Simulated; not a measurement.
Theory: DFT PBE, scalar-relativistic, plane waves, PAW. All cells share a 420 eV cutoff and Γ-centred k meshes spaced at most about 0.3 Å⁻¹ (about 0.25 or finer for metals, 2π included). No spin polarisation in the final relaxations.

All energies are static (0 K, no zero-point motion).

Two forms of ZrWO₄ were relaxed alike.

A.

```
CELL_PARAMETERS angstrom
2.94368 -3.18827 0.00000
2.94368 3.18827 0.00000
0.00000 0.00000 3.90627
ATOMIC_POSITIONS crystal
Zr 0.00000 0.00000 0.50000
W 0.50000 0.50000 0.00000
O 0.19248 0.19248 0.00000
O 0.80752 0.80752 0.00000
O 0.50000 0.00000 0.50000
O 0.00000 0.50000 0.50000
```

B.

```
CELL_PARAMETERS angstrom
2.58682 -3.06856 0.00000
2.58682 3.06856 0.00000
0.00000 0.00000 4.02677
ATOMIC_POSITIONS crystal
Zr 0.00000 0.00000 0.00000
W 0.50000 0.50000 0.50000
O 0.32895 0.67105 0.00000
O 0.67105 0.32895 0.00000
O 0.50000 0.00000 0.50000
O 0.00000 0.50000 0.50000
```

Task: Which would you expect to be lower, and how large is the difference?

Result: B is lower, by 85 meV/atom. A has space group Cmmm (No. 65), 12.2 Å³/atom and no gap on its mesh; B has space group Cmmm (No. 65), 10.7 Å³/atom and no gap. Counting O atoms around W and Zr (those within 1.25 times the shortest such distance or 1.15 times the sum of covalent radii; a plus sign parts nearer from farther groups), A has Zr 8, W 2 and B has Zr 2, W 4+4. The denser one is the lower, and pressure would at first widen the difference. In A, Zr is surrounded by 8 O at 2.17–2.26 Å and 8 W at 3.53–3.74 Å; W is surrounded by 2 O at 1.81 Å, 8 O at 2.92 Å, 4 O at 3.38 Å and 8 Zr at 3.53–3.74 Å; O on a site of symmetry 2mm has 1 W at 1.81 Å, 2 Zr at 2.26 Å and 1 O at 2.27 Å; 1 more site not described. In B, Zr has 2 O at 2.02 Å, 12 O at 2.79–2.84 Å, 4 W at 3.28 Å and 4 W at 3.67 Å; around W lie 4 O at 2.01 Å, 4 O at 2.27 Å, 4 Zr at 3.28 Å and 4 Zr at 3.67 Å; O on a site of symmetry m2m has 1 Zr at 2.02 Å, 1 O at 2.10 Å, 2 W at 2.27 Å and 4 O at 2.44 Å; 1 more site not described. Both come from invented guesses. A third cell relaxed alike, in P-6m2, lies 0.63 eV/atom below the lower of the two.

Spin–orbit coupling, which can matter for W, is left out. A magnetic state wasn't ruled out in cells without spin, among them Cmmm at 12.2 Å³/atom, Cmmm at 10.7 Å³/atom. Cells relaxed within their symmetry can be saddle points.

Cost: 3 of the runs behind this (PBE cell relaxation; inputs of 6 atoms) took 67 s to 2.5 min of wall time each, on one thread of Intel Xeon 6975P-C (Granite Rapids). Launch command: `dft run input.yaml --threads 1 --pin off --max-ram 2560MiB --backend cpu --events-out ev --progress --plain --runs-dir out`. The hosts were shared, and the program was a development build.
